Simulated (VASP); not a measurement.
A run of VASP 6.6.1 is set up as follows.

The input INCAR:

```
ALGO = Fast ; EDIFF = 1E-6
ENCUT = 520 ; ISIF = 2
ISMEAR = -1 ; LASPH = T
LCHARG = F ; LREAL = F
LWAVE = F ; NBANDS = 58
NELM = 100 ; PREC = Accurate
SIGMA = 0.1
```

KPOINTS

```
k-points
0
Gamma
  2 2 3
```

Contents of POSCAR:

```
Bi3S8
1.0
    3.8872660000      6.4681590000     -0.1000510000
   -3.8058910000      6.4211770000      0.0840280000
   -0.1364690000     -0.0068580000      5.3873240000
S Bi
8 3
Direct
    0.1660897264      0.1712885267      0.2643199872
    0.1554421776      0.6801037782      0.2835313757
    0.6731927746      0.1483992577      0.2722082276
    0.6468844443      0.6473643782      0.2507576492
    0.3164551159      0.3580643527      0.7431600957
    0.3169825341      0.8166532069      0.7207962031
    0.8068836950      0.3331211684      0.7274743481
    0.8470632716      0.8022523570      0.7248915911
    0.9990985570      0.0029695933      0.9974639136
    0.9990431715      0.4995938352     -0.0034229615
    0.5054541943      0.4945290031     -0.0047598929
```

Potentials or basis: VASP PAW LDA potentials, release 64 (S, Bi_d).

Run with:

```bash
$ cat potpaw_LDA.64/S/POTCAR potpaw_LDA.64/Bi_d/POTCAR > POTCAR
$ mpirun -np 1 vasp_std > vasp.out
```

Q: Estimate the pressure.

A: 3.3 GPa.

Q: Estimate the largest force.

A: 2.448 eV/Å.

Q: Predict the band gap on the k mesh.

A: None (metal or under the smearing width).

Stress tensor (GPa, compression positive):
```
 3.21 -0.84  0.87
-0.84  3.98  0.27
 0.87  0.27  2.85
```

Caveat: the k mesh is coarse (spacing up to 0.48 Å⁻¹), so the values aren't converged; spin-orbit coupling is left out, which moves the levels of the heavy elements.

Run time: the LDA single point behind this (11 atoms in its input) took 98 s of wall time on one MPI rank of AMD EPYC 9R45 (Zen 5). The host was shared with other jobs.
